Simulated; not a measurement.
An input:

```yaml
crystal:
  lattice:
    - [4.3803093901, 0.0, 0.0]
    - [-2.190154695, 3.7934592082, 0.0]
    - [0.0, 0.0, 2.7443323786]
  atoms:
    - { symbol: Re, position: [0.0, 0.0, 1.0] }
    - { symbol: Re, position: [0.3333333333, 0.6666666667, 0.5] }
    - { symbol: Re, position: [0.6666666667, 0.3333333333, 0.5] }
hamiltonian:
  xc: pbe
  pseudopotentials:
    kind: paw
    paw:
      Re: "pseudopotentials/Re.paw"
basis:
  ecutwfc: 420
  fft_grid_basis: typed
kpoints:
  mp_grid: { grid: [11, 11, 15], shift: [0, 0, 0] }
magnetization:
  spin_polarized: false
scf:
  occupations: { method: fermi_dirac, width: 0.1 }
```

Output

```
Engine: dft, x86_64-unknown-linux-gnu
Pseudopotentials: kind: paw
Pseudopotential: Re, paw, valence charge 15, recommended cutoff 420 eV (normal) 
Functional definition: PBE
  parameter kappa = 0.804
  parameter beta = 0.06672455060314922
  exchange = pbe_x(kappa = kappa, mu = beta*pi^2/3)
  correlation = pbe_c(beta = beta)
Crystal: 3 atoms, lattice volume = 45.601 Å³
Basis set: ecut = 420 eV, 915 PW (Γ)
Bands: 27, of which v1, the nominal top of the filled ones, is band 23 counted from 1 (22 counted from 0)
Symmetry: 24 space group operations
Space group: P6/mmm (ITA 191), of the structure as read, at distance tolerance 3.6e-5 Å
k-points: 128 of 1815
Non-local potential: Re, projectors of the file, l = 0: 3, l = 1: 2, l = 2: 2, l = 3: 1
PAW form: soft (Blöchl's): semilocal exchange-correlation on the pseudo side does not see the compensation charge
PAW one-centre angular grid: Re, 590 points (default); XC on 64 Gauss nodes
Initial density: superposition of atomic densities (neutral atoms: chi_scale 0, normalization atom), corrected by the library's trained network
Initial wavefunctions: pseudopotential atomic-orbital guess
Functional: x = pbe(κ = 0.804, μ = 0.2195149727645171), c = pbe(β = 0.06672455060314922)
SCF iter   1: F=—  HF=-32603.735767 eV  |F-HF|=—  |Δ(HF+E_count)|=         —  Δρ=1.11e-2  dr2=7.01e-2  ethr=1.77e-3  ⟨swp⟩=5.0  Hψ=12644  notcnv=0
SCF iter   2: F=—  HF=-32603.736628 eV  |F-HF|=—  |Δ(HF+E_count)|=   8.61e-4  Δρ=7.23e-3  dr2=3.59e-2  ethr=1.56e-4  ⟨swp⟩=1.0  Hψ=4480  notcnv=0
SCF iter   3: F=—  HF=-32603.734572 eV  |F-HF|=—  |Δ(HF+E_count)|=   2.06e-3  Δρ=7.39e-4  dr2=1.03e-4  ethr=7.97e-5  ⟨swp⟩=2.0  Hψ=3946  notcnv=0
SCF iter   4: F=—  HF=-32603.734560 eV  |F-HF|=—  |Δ(HF+E_count)|=   1.24e-5  Δρ=1.90e-4  dr2=1.86e-5  ethr=2.28e-7  ⟨swp⟩=2.8  Hψ=6816  notcnv=0
SCF iter   5: F=—  HF=-32603.734558 eV  |F-HF|=—  |Δ(HF+E_count)|=   2.00e-6  Δρ=2.65e-5  dr2=1.40e-7  ethr=4.13e-8  ⟨swp⟩=2.9  Hψ=6383  notcnv=0
SCF iter   6: F=-32603.734558 eV  HF=-32603.734558 eV  |F-HF|=1.15e-9  |Δ(HF+E_count)|=   5.23e-8  Δρ=5.35e-6  dr2=4.61e-9  ethr=2.22e-10  ⟨swp⟩=2.0  Hψ=6856  notcnv=0
SCF 1 converged in 6 iterations: F = -32603.734558 eV  dr2 = 4.61e-9
SCF converged after 6 iterations
Free energy (F): -32603.734558 eV
Harris-Foulkes:  -32603.734558 eV  (|F-HF|=1.15e-9)
Internal energy: -32603.664656 eV  (E = F + TS)
E sigma→0 (E₀):  -32603.699607 eV
Entropy (-TS):   -0.069902 eV (-23.301 meV/atom)
Fermi energy:    23.167472 eV
--- Per-component energies (eV) ---
  E_band       = -251.855346
  E_kinetic    = 1621.522906
  E_local      = -2378.476119  (includes V_loc(G=0)·N_el)
  E_nonlocal   = 146.546713
  E_hartree    = 849.979827
  E_xc         = -1210.938350
  E_vxc        = -910.976320  (∫ρ·V_xc dr)
  E_paw        = -25977.158742  (= ΣΔE_a)
  E_vpaw       = -430.432056  (= ΣTr[D̂ρ^β])
  E_aug_tail   = -0.000208  (compensation charges beyond the density's cutoff)
  E_ewald      = -5655.140683
  E_smearing   = -0.069902  (= −TS)
  E_closure    = -0.000000  (closes the sum)
  Σ components = -32603.734558   (vs F -32603.734558, Δ=0.00e0)
```

Time and hardware: the run behind this (3 atoms in its input) took 7 s of wall time on one thread (processor not recorded). The program was a development build.
